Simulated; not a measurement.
## Pressure against volume in NiMoIrPdW

The cell was found from a proposed guess, not taken from experiment.

These are results of DFT PBE, scalar-relativistic, plane waves, PAW, not measurements. Plane waves to 420 eV, a 12×12×2 mesh through Γ for the 10-atom cell and 0.10 eV Gaussian smearing; no spin polarisation.

```
Ni Mo Pd Ir W
1.0
     2.77085    0.00000    0.00000
    -1.38543    2.39963    0.00000
     0.00000    0.00000   22.01961
Ni Mo Pd Ir W
2 2 2 2 2
Direct
  0.33333 0.66667 0.85081
  0.66667 0.33333 0.14919
  0.66667 0.33333 0.76059
  0.33333 0.66667 0.23941
  0.33333 0.66667 0.05329
  0.66667 0.33333 0.94671
  0.33333 0.66667 0.65827
  0.66667 0.33333 0.34173
  0.33333 0.66667 0.44418
  0.66667 0.33333 0.55582
```

The cell was set to several volumes, with shape and atoms relaxed at each where symmetry leaves them free. Pressure is positive in compression, and energies count from the lowest row. No row has a gap on its mesh.

| row | V (Å³/atom) | P (GPa) | ΔE (meV/atom) |
| --- | --- | --- | --- |
| 1 | 12.884 | 41.98 | 203.0 |
| 2 | 13.323 | 28.57 | 106.9 |
| 3 | 13.762 | ? | ? |
| 4 | 14.202 | 7.90 | 10.4 |
| 5 | 14.641 | -0.01 | 0.0 |
| 6 | 15.080 | -6.58 | 9.4 |
| 7 | 15.519 | -11.95 | 35.0 |
| 8 | 16.105 | -17.36 | 89.3 |

Question: Find B = −V·ΔP/ΔV from rows 4 and 6 and from rows 1 and 2, and from the two its slope B′ and its value B0 at zero pressure.

Answer: Rows 4 and 6 give −(14.202 + 15.080)/2 × (-6.58 − (7.90))/(15.080 − 14.202) = 241.5 GPa at a mean pressure of 0.66 GPa. Rows 1 and 2 give −(12.884 + 13.323)/2 × (28.57 − (41.98))/(13.323 − 12.884) = 400.3 GPa at a mean pressure of 35.27 GPa. So B′ = (400.3 − 241.5)/(35.27 − (0.66)) = 4.59 and B0 = 241.5 − 4.59 × (0.66) = 238.5 GPa. A third-order Birch–Murnaghan fit to all the energies gives B0 = 237.4 GPa and B′ = 5.1.

Question: Estimate the pressure and energy of row 3.

Answer: From row 5, V0 = 14.641 × (1 + (-0.01)/238.5) = 14.640 Å³/atom. Murnaghan's form P = (B0/B′)·[(V0/V)^B′ − 1] gives (238.5/4.59) × [(14.640/13.762)^4.59 − 1] = 17.06 GPa; the computed pressure is 17.34 GPa, so the estimate is off by -0.28 GPa. The work of compression from row 4, with the mean of the two pressures, gives ΔE = 10.4 + (17.06 + 7.90)/2 × (14.202 − 13.762)/160.2 × 1000 = 44.7 meV/atom (1 eV/Å³ = 160.2 GPa); the computed value is 44.5 meV/atom.

These runs have no spin–orbit coupling, which can matter for Ir and W. Trial moments died out on the coarse mesh, so the last step has no spin; another magnetic start might hold. All volumes keep the k mesh of the relaxed cell. A later test with randomly moved atoms came back to the same energy, though modes that don't fit the test's cell weren't probed.

Wall times with 10 atoms in the input, where recorded: PBE fixed-volume relaxation (7 runs), 43 to 63 s each on 5 threads; PBE cell relaxation (2 runs), 3.3 to 3.6 min each on one thread. They ran on Intel Xeon Platinum 8259CL (Skylake/Cascade Lake). Launch command of the longest: `dft run input.yaml --threads 1 --pin off --max-ram 2816MiB --backend cpu --events-out ev --progress --plain --runs-dir out`. This isn't a like-for-like benchmark. The hosts were shared, so the times are rough. The program was a development build.
